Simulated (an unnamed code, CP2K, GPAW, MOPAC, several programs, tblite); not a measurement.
## Ga2AsP (ordering on zincblende) from semi-empirical methods to plane-wave DFT

Ga2AsP, ordered on the zincblende lattice (P-4m2) with 4 atoms a cell, relaxed with r2SCAN in the unnamed code, was computed with several methods. The symmetry is P-4m2 (No. 115, tetragonal); a = 3.931 Å, c = 5.553 Å in the conventional setting, 21.46 Å³ an atom. P is surrounded by 4 Ga at 2.38 Å; Ga is surrounded by 2 P at 2.38 Å and 2 As at 2.43 Å; As is surrounded by 4 Ga at 2.43 Å. All values are calculated for a non-magnetic cell, which may be hypothetical.

```
CELL_PARAMETERS angstrom
3.93133 0.00000 0.00000
0.00000 3.93133 0.00000
0.00000 0.00000 5.55318
ATOMIC_POSITIONS crystal
P 0.00000 0.00000 0.00000
Ga 0.00000 0.50000 0.75853
As 0.50000 0.50000 0.50000
Ga 0.50000 0.00000 0.24147
```

Gaps and times are for a single point on this cell; volume and bulk modulus come from each method's own relaxation or energy curve at fixed shape, which is too stiff where a cell has free coordinates or axes. Times are rough, from shared hosts (Arm Neoverse V2), and each method has its own mesh and cell size. A double dagger marks a value from a curve with shape and coordinates held. PM6 (MOPAC): levels, charges or heat of formation failed a check of plausibility, so no values are given. PM6 (MOPAC), PM7 (MOPAC), GFN1-xTB (tblite), GFN2-xTB (tblite) treat a cluster of cells at its zone centre, which samples few k points: where these miss a band edge, the gap comes out too large for that reason alone. Gaps from k meshes are read at a limited set of points (mesh, symmetry points, PBE's band edges), so each method's own least gap may be somewhat smaller. xTB and the PM methods were fitted mostly to molecules, and can miss a solid's gap by electronvolts. Minimal bases can be far off for gaps. GLLB-SC's gap includes the derivative discontinuity. d marks a direct gap, i an indirect one (no mark: not told apart), a dash a value that wasn't computed or didn't pass its checks.

```
                              method              kind  gap (eV)  own volume (Å³/atom)  bulk modulus (GPa)  atoms computed  processor time
light PBE (260 eV and a coarse mesh)  light plane-wave    1.05 d                     –                   –               4           1.2 s
                   GFN1-xTB (tblite)     tight binding      0.65                     –                   –              72               –
                   GFN2-xTB (tblite)     tight binding      2.44                     –                   –              72               –
                      PBE/SZV (CP2K)       small basis    1.41 d                     –                   –               4               –
              PBE/single zeta (GPAW)       small basis    1.07 d                     –                   –               4               –
                                 PBE         semilocal    1.08 d                 22.23                 69‡               4            11 s
                         PM6 (MOPAC)    semi-empirical         –                     –                   –              72               –
                         PM7 (MOPAC)    semi-empirical      5.82                     –                   –              72               –
                      GLLB-SC (GPAW)   model potential      1.90                     –                   –               4               –
                     PBE/DZVP (CP2K)       small basis    1.04 d                     –                   –               4               –
                              r2SCAN         semilocal    1.56 i                 21.46                 80‡               4            24 s
```

Against r2SCAN (1.56 eV) and with closed or daggered gaps left aside, the nearest gap at the points sampled is that of PBE/SZV (CP2K) (-0.15 eV) and the farthest that of PM7 (MOPAC) (+4.26 eV). r2SCAN is only a yardstick of convenience: semilocal gaps usually lie below measured ones, which GLLB-SC and hybrids aim to mend.

The runs are scalar-relativistic, without spin-orbit coupling.
